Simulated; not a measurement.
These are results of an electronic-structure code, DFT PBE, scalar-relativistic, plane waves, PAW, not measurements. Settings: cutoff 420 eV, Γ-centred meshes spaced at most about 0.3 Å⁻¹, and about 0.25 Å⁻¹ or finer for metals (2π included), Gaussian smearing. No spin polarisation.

All energies are static (0 K, no zero-point motion).

Compare these two cells of Ti2Ge5Ru, each relaxed at this level.

A. Space group P4/mmm (No. 123), tetragonal, a = 4.188 Å, c = 7.338 Å. Ti on its first site has 8 Ge at 2.69 Å and 4 Ru at 2.96 Å; around Ti on its second site lie 12 Ge at 2.89–2.96 Å; Ge on a site of symmetry 2mm has 2 Ru at 2.69 Å, 2 Ti at 2.69 Å, 2 Ti at 2.89 Å, 6 Ge at 2.89–2.96 Å and 1 Ge at 3.36 Å; Ge on a site of symmetry 4/mmm has 8 Ge at 2.89 Å and 4 Ti at 2.96 Å; Ru has 8 Ge at 2.69 Å and 4 Ti at 2.96 Å.

B. Space group P4/mmm (No. 123), tetragonal, a = 4.905 Å, c = 5.446 Å. Ti on its first site has 2 Ru at 2.72 Å, 8 Ge at 2.82 Å and 4 Ge at 3.47 Å; around Ti on its second site lie 10 Ge at 2.72–2.79 Å and 4 Ru at 3.47 Å; Ge on a site of symmetry 2mm is surrounded by 4 Ge at 2.65–2.82 Å, 2 Ru at 2.79 Å, 4 Ti at 2.79–2.82 Å and 4 Ge at 3.47 Å; Ge on a site of symmetry 4/mmm is surrounded by 2 Ti at 2.72 Å, 8 Ge at 2.82 Å and 4 Ti at 3.47 Å; Ru has 2 Ti at 2.72 Å, 8 Ge at 2.79 Å and 4 Ti at 3.47 Å.

**Question.** Which is lower in energy, and by how much?

**Answer.** A is lower, by 108 meV/atom. A has space group P4/mmm (No. 123), 16.1 Å³/atom and no gap on its mesh; B has space group P4/mmm (No. 123), 16.4 Å³/atom and no gap. Counting Ge atoms around Ru and Ti (those within 1.25 times the shortest such distance or 1.15 times the sum of covalent radii, 1.27 where that leaves under three; a plus sign parts nearer from farther groups; a slash parts the counts of unlike sites), A has Ti 8/12, Ru 8 and B has Ti 10/8+4, Ru 8. Both come from invented guesses. The lowest form computed isn't among them: it has space group P4/mbm (No. 127), 16.3 Å³/atom and lies 24 meV/atom below the best shown.

Cells relaxed within their symmetry can be saddle points. Some structure types and database cells were kept out of the candidates from the start, so a known form may be missing.
